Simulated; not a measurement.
**Relaxing TeSe**

These are results of an electronic-structure code, DFT PBE, scalar-relativistic, plane waves, PAW, not measurements. Cutoff 420 eV, Γ-centred k mesh, Gaussian smearing, no spin polarisation in the final step.

TeSe was placed on the nickel arsenide structure type (P6_3/mmc, No. 194), with Te in place of Ni, Se in place of As, at a guessed volume.

```yaml
crystal:
  lattice:
    - [4.63699, 0.00000, 0.00000]
    - [-2.31850, 4.01575, 0.00000]
    - [0.00000, 0.00000, 6.62427]
  atoms:
    - { symbol: Te, position: [0.00000, 0.00000, 0.00000] }
    - { symbol: Te, position: [0.00000, 0.00000, 0.50000] }
    - { symbol: Se, position: [0.33333, 0.66667, 0.25000] }
    - { symbol: Se, position: [0.66667, 0.33333, 0.75000] }
```

Cell and atoms relax at zero pressure; the relaxation can't lower the symmetry of the start.

Formation energies are uncorrected and refer to the elements' standard structures at the same level.

Question: Which crystal results?

Answer: It keeps P6_3/mmc (No. 194), but not the shape of the type it started on. Conventional cell: a = 3.942 Å, c = 8.046 Å. Around Te lie 6 Se at 3.04 Å; Se has 6 Te at 3.04 Å.

```cif
data_structure
_symmetry_space_group_name_H-M 'P6_3/mmc'
_symmetry_Int_Tables_number 194
_cell_length_a 3.9420
_cell_length_b 3.9420
_cell_length_c 8.0461
_cell_angle_alpha 90.000
_cell_angle_beta 90.000
_cell_angle_gamma 120.000
_cell_volume 108.28
loop_
_atom_site_label
_atom_site_type_symbol
_atom_site_symmetry_multiplicity
_atom_site_Wyckoff_symbol
_atom_site_fract_x
_atom_site_fract_y
_atom_site_fract_z
_atom_site_occupancy
Te1 Te 2 a 0.00000 0.00000 0.00000 1
Se1 Se 2 c 0.33333 0.66667 0.25000 1
```

Question: What are its volume, energy, density and gap?

Answer: The volume per atom is 27.07 Å³ and the density is 6.34 g/cm³. The energy over the elements is 0.20 eV/atom and the gap on the 12×12×6 mesh is 0 eV (a metal).

The final run used a 12×12×6 mesh on its 4-atom cell and 0.10 eV smearing. The k mesh leaves about 4 meV/atom of noise in metals. Spin–orbit coupling is left out. Symmetry constrained the relaxation, so the result can be a saddle point.

Cost: 3 runs of about 9.9 core-minutes in all, on Intel Xeon Platinum 8259CL (Skylake/Cascade Lake) (shared hosts).